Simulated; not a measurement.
**Ta started on a Ca site in rocksalt CaO, 64 atoms, charge −1**

Theory: DFT, PBEsol, PAW, plane waves.

Command:

```sh
dft run in.yaml --threads 8 --pin off --max-ram 118750MiB --runs-dir r --events-out ev --progress --plain --backend cuda --devices 0,
```

The input less its lattice and atoms (starting moments on atoms near the defect: 2 μB in all):

```yaml
crystal:
  symmetry: { detect: false }
kpoints:
  mp_grid: { grid: [1, 1, 1], shift: [0.25, 0.25, 0.25] }
hamiltonian:
  xc: pbesol
total_charge: -1
magnetization:
  spin_polarized: true
scf:
  occupations: { method: fermi_dirac, width: 0.01 }
relax:
  f_tol: 0.03
  max_steps: 80
  escape_saddle: false
  adjacent_minimum: "off"
output:
  forces: true
  eigenvalues: true
  populations: true
  charged_corrections: { epsilon: 11.9 }
```

Start:

```
O Ca Ta
1.0
     9.53520    0.00000    0.00000
     0.00000    9.53520    0.00000
     0.00000    0.00000    9.53520
O Ca Ta
32 31 1
Direct
  0.25221 0.00023 0.00177
  0.25233 0.00024 0.49828
  0.25150 0.50343 0.00084
  0.25005 0.49918 0.49880
  0.74997 0.99787 0.00121
  0.75661 0.99857 0.49938
  0.75322 0.50169 0.00186
  0.74857 0.49917 0.49788
  0.99947 0.24852 0.99905
  0.00427 0.24922 0.49984
  0.99917 0.74771 0.99954
  0.99610 0.74876 0.50156
  0.50119 0.24746 0.00314
  0.49940 0.24816 0.50069
  0.50239 0.75283 0.00177
  0.50183 0.74719 0.50070
  0.00016 0.99746 0.25235
  0.99910 0.00217 0.74959
  0.00301 0.50222 0.24567
  0.99909 0.50540 0.74667
  0.50065 0.99853 0.24663
  0.50089 0.00103 0.75156
  0.50180 0.50171 0.24956
  0.50013 0.50156 0.74814
  0.25010 0.25359 0.24920
  0.25245 0.25257 0.74712
  0.25134 0.75268 0.25018
  0.25171 0.74888 0.74952
  0.75152 0.25084 0.24961
  0.75221 0.25054 0.74607
  0.74977 0.74939 0.25057
  0.74773 0.75157 0.74900
  0.00008 0.00404 0.00406
  0.00307 0.99967 0.49739
  0.99812 0.49902 0.00400
  0.99787 0.49844 0.50151
  0.50437 0.99922 0.99996
  0.50064 0.00212 0.49892
  0.49954 0.50188 0.99590
  0.25153 0.25253 0.99901
  0.25449 0.24821 0.49508
  0.24804 0.74646 0.00303
  0.25049 0.75148 0.49739
  0.74966 0.24981 0.00098
  0.74669 0.25358 0.49627
  0.74846 0.74942 0.99948
  0.75128 0.75191 0.49929
  0.25472 0.00175 0.24929
  0.24916 0.99951 0.74729
  0.24959 0.50200 0.24886
  0.25026 0.49914 0.74634
  0.74894 0.99619 0.24634
  0.75009 0.99787 0.75157
  0.75323 0.50069 0.25473
  0.74736 0.49931 0.74941
  0.00010 0.25074 0.25077
  0.00085 0.25053 0.74825
  0.99802 0.75122 0.25024
  0.00001 0.75112 0.74938
  0.50089 0.24753 0.25350
  0.50336 0.24907 0.75077
  0.50014 0.75148 0.25127
  0.50039 0.74640 0.75073
  0.49612 0.50303 0.50262
```

Steps:

```tsv
step	energy less the first (eV)	largest force component (eV/Å)
start	0.000	0.714
1	-0.042	0.642
2	-0.561	0.099
3	-0.573	0.062
4	-0.575	0.033
5	-0.575	0.016
```

A structure on the way, about -0.04 eV from the start:

```xyz
64
Lattice="9.5352 0.0000 0.0000 0.0000 9.5352 0.0000 0.0000 0.0000 9.5352" Properties=species:S:1:pos:R:3 pbc="T T T"
O     2.3525    0.0075    0.0208
O     2.3573    9.5263    4.7759
O     2.4026    4.7734    0.0427
O     2.5376    4.7620    4.8040
O     7.1348    0.0146    0.0126
O     7.1112    9.5222    4.7538
O     7.1669    4.7819    9.4748
O     7.1483    4.7677    4.7008
O     9.5333    2.3727    0.0073
O     9.5254    2.4202    4.7601
O     0.0284    7.1555    0.0013
O     0.0219    7.1754    4.7638
O     4.7776    2.3779    9.4817
O     4.7394    2.3908    4.7029
O     4.8111    7.1447    9.5194
O     4.8100    7.0336    4.7560
O     9.5259    9.5284    2.3554
O     0.0293    9.5074    7.1352
O     9.5315    4.7660    2.3522
O     0.0155    4.7432    7.1240
O     4.7653    0.0061    2.3978
O     4.7939    0.0477    7.1588
O     4.7590    4.7713    2.4709
O     4.7836    4.8128    7.1022
O     2.3761    2.3544    2.4193
O     2.3589    2.4040    7.2032
O     2.3851    7.1368    2.3621
O     2.3903    7.1780    7.1287
O     7.1656    2.4111    2.4199
O     7.1344    2.3942    7.1930
O     7.1676    7.1943    2.3875
O     7.1531    7.1689    7.1621
Ca    9.5328    0.0101    9.5113
Ca    9.4709    0.0414    4.7335
Ca    9.5211    4.7850    9.5301
Ca    0.0710    4.7976    4.7812
Ca    4.7352    9.5230    9.5331
Ca    4.7376    9.5069    4.8004
Ca    4.7738    4.7670    0.0267
Ca    2.4066    2.3806    0.0372
Ca    2.3916    2.4146    4.8060
Ca    2.4070    7.1410    9.5161
Ca    2.4587    7.1037    4.7390
Ca    7.1394    2.4202    0.0444
Ca    7.0928    2.4114    4.8137
Ca    7.1750    7.1456    9.5344
Ca    7.1665    7.1426    4.7802
Ca    2.3949    9.4974    2.3760
Ca    2.4171    0.0106    7.1748
Ca    2.4167    4.7436    2.4530
Ca    2.4203    4.7845    7.1393
Ca    7.1421    0.0191    2.3917
Ca    7.1744    9.5351    7.1282
Ca    7.0879    4.8061    2.3603
Ca    7.1428    4.7667    7.0592
Ca    0.0021    2.3842    2.4066
Ca    9.5063    2.3470    7.1311
Ca    0.0045    7.1538    2.3801
Ca    0.0131    7.1009    7.1471
Ca    4.7722    2.4463    2.3443
Ca    4.7502    2.4345    7.0577
Ca    4.7662    7.1039    2.3973
Ca    4.7666    7.1604    7.0972
Ta    4.8332    4.7411    4.7675
```

End:

```
O Ca Ta
1.0
     9.53520    0.00000    0.00000
     0.00000    9.53520    0.00000
     0.00000    0.00000    9.53520
O Ca Ta
32 31 1
Direct
  0.25087 0.00010 0.99987
  0.25210 0.99980 0.49991
  0.25177 0.49992 0.00010
  0.26225 0.49854 0.50088
  0.75033 0.00041 0.99955
  0.74915 0.00063 0.49947
  0.74942 0.50055 0.99930
  0.73948 0.50196 0.49849
  0.00044 0.25055 0.99955
  0.00012 0.25174 0.49941
  0.00079 0.74995 0.99991
  0.00119 0.74871 0.49996
  0.50031 0.25156 0.99923
  0.49881 0.26177 0.49801
  0.50087 0.74889 0.00026
  0.50242 0.73796 0.50145
  0.00078 0.00012 0.25008
  0.00042 0.00042 0.74937
  0.00102 0.49995 0.25106
  0.00016 0.50056 0.74838
  0.50083 0.99982 0.25117
  0.50035 0.00058 0.74831
  0.50183 0.49871 0.26043
  0.49925 0.50184 0.73936
  0.25066 0.25056 0.24973
  0.25086 0.25021 0.74969
  0.25054 0.75043 0.24985
  0.25042 0.75049 0.74938
  0.75071 0.25007 0.24999
  0.75067 0.25013 0.74964
  0.75031 0.75034 0.24966
  0.75048 0.75001 0.74965
  0.00056 0.00027 0.99970
  0.00058 0.00027 0.49971
  0.00050 0.50024 0.99968
  0.00045 0.50026 0.49973
  0.50058 0.00027 0.99967
  0.50057 0.00050 0.49970
  0.50053 0.50029 0.99963
  0.25124 0.25104 0.99963
  0.25266 0.25247 0.49980
  0.25155 0.74917 0.99963
  0.25413 0.74664 0.49923
  0.74954 0.25132 0.99974
  0.74694 0.25398 0.50020
  0.74985 0.74948 0.99973
  0.74849 0.74801 0.49961
  0.25163 0.00036 0.25059
  0.25133 0.00030 0.74905
  0.25439 0.50092 0.25331
  0.25308 0.50033 0.74734
  0.74985 0.00020 0.25029
  0.74953 0.00016 0.74884
  0.74804 0.50015 0.25213
  0.74662 0.49956 0.74599
  0.00063 0.25104 0.25025
  0.00066 0.25135 0.74885
  0.00049 0.74918 0.25058
  0.00050 0.74944 0.74916
  0.50078 0.25277 0.25184
  0.50112 0.25416 0.74604
  0.49999 0.74642 0.25332
  0.50031 0.74779 0.74756
  0.50076 0.50009 0.49973
```

The calculation finished and met its thresholds.

Time: 14 s of wall time on one NVIDIA GB300 with 8 processor threads, on a host shared with other runs; peak host memory 1.9 GiB.

Task: How much energy did the relaxation gain, and which atom moved most?

Result: 0.58 eV in 5 steps, from a start with small random displacements; atom 14 (O) moved 0.13 Å, the median atom 0.04 Å (drift of the whole cell removed).

The moment started at 2 μB and ended at 2.0 μB; no other spin state is shown. The one k point has no symmetry partners, which can distort the end along one axis.
